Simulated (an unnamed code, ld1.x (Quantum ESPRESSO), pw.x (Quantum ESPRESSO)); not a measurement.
**tantalum: does the TM potential hold in the solid?**

```
Element                 : tantalum
Generator               : ld1.x (Quantum ESPRESSO) 7.5
Type                    : norm-conserving Troullier–Martins (Kleinman–Bylander form)
Functional              : PBE
Relativity              : scalar-relativistic
Frozen core             : [Xe] 4f14
Valence charge          : 5
Reference configuration : 5d3 6s1.5 6p0 (charge +0.5)
Partial waves           : 6p (bound, empty): rc 3.65 bohr; 5d (bound): rc 2.60 bohr; 6s (bound): rc 2.65 bohr
Local potential         : the s channel
Core correction         : a·sin(br)/r model core, default radius (core density twice the valence density)
```

Crystal test: sc Ta in pw.x 7.5, no spin, 12³ k-points, Fermi–Dirac smearing 0.01 Ry, cutoffs 50/200 Ry. The reference is all-electron LAPW (unnamed code) with the same functional, mesh and smearing; V0 and B0 come from Birch–Murnaghan fits to the pressures at five volumes. Errors are pseudo minus all-electron; Δ is the rms difference of the E(V) curves that follow from these fits, minima aligned, over ±6 % about the mean V0. Mesh and smearing are coarse, so the numbers serve the comparison and aren't converged zero-temperature values; the lattice is a test structure that the element need not adopt.

| V (Å³/atom) | P all-electron (GPa) | P pseudo (GPa) |
| --- | --- | --- |
| 19.357 | 10.29 | 13.58 |
| 19.867 | 5.78 | 8.82 |
| 20.376 | 1.79 | 4.60 |
| 20.885 | -1.75 | 0.84 |
| 21.395 | -4.87 | -2.49 |

All-electron: a0 = 2.742 Å (V0 = 20.63 Å³/atom), B0 = 143.1 GPa.

Pseudopotential: mean pressure error (GPa): +2.82; a0 (Å): 2.759; a0 error (%): +0.61; B0 error (%): -0.9; Δ (meV/atom): 11.9. The largest radius (3.65 bohr) exceeds half the bond length (2.58 bohr), so the spheres overlap, which is one possible source of error among others. This is a poor potential for the solid.

Question: At the middle volume, how do free energy and pressure move when the wave cutoff is lowered (ecutrho kept at four times it)?

Answer:

```
cutoff (Ry)  shift of F (meV/atom)  shift of P (GPa)
         22                 +154.1             -7.65
         30                   +3.9             -0.05
         40                   +1.6             -0.01
```

The run at the middle volume (84 k-points, 7 iterations) took about 2.9 s on one core of a shared host (AMD EPYC 9R45 96-Core Processor, 96 threads, 376 GiB, load 53).
